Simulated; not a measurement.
## InPd: the effect of target pressure

Crystal: InPd.

```
In Pd
1.0
     0.00000    2.74607    2.74607
     2.74607    0.00000    2.74607
     2.74607    2.74607    0.00000
In Pd
1 1
Direct
  0.00000 0.00000 0.00000
  0.50000 0.50000 0.50000
```

The cell was built by a generator and needn't be a form met in nature.

Alike in all runs:

```yaml
Program: an electronic-structure code
Task: relaxation of cell and atoms
Functional: r2SCAN
Potentials_or_basis: built-in PAW
Cutoff: "500 eV (not typed: the program's choice for these potentials)"
k_mesh: 8 × 8 × 8
Occupations: fermi-dirac, width 0.05 eV
Spin: no spin polarisation
```

Each run relaxes the cell or the atoms first.

```tsv
target pressure	relaxed volume (Å³/atom)
0 GPa	20.05
2 GPa	19.66
5 GPa	?
10 GPa	18.45
20 GPa	17.38
30 GPa	16.59
```

Task: What does the run with target pressure 5 GPa give?

Result: Relaxed volume 19.15 Å³/atom.

Worked out: In Murnaghan's law V^(-B') rises as a straight line in P. The other rows fit best with B' = 4.7, V0 = 20.05 Å³/atom and B0 = 98 GPa, which gives 19.15 Å³/atom at 5 GPa, against the run's 19.15.

Caveats: the plane-wave basis is chosen anew once the cell has moved, so the energies of steps on either side of that aren't comparable; the PAW data sets come from PBE, with cores solved anew for the run's functional, which leaves a small shift of forces and pressure; the volume moved by over 15 % (some runs).

Run times: 6 timed runs behind this (r2SCAN cell relaxation; inputs of 2 atoms) needed 8.2 to 14 s of wall time each (median 11 s), on 2 threads of Arm Neoverse V2. Launch command: `dft run input.yaml --threads 2 --pin off --max-ram 5632MiB --backend cpu --events-out ev --progress --plain --runs-dir out`. The hosts were shared, and the program was a development build.
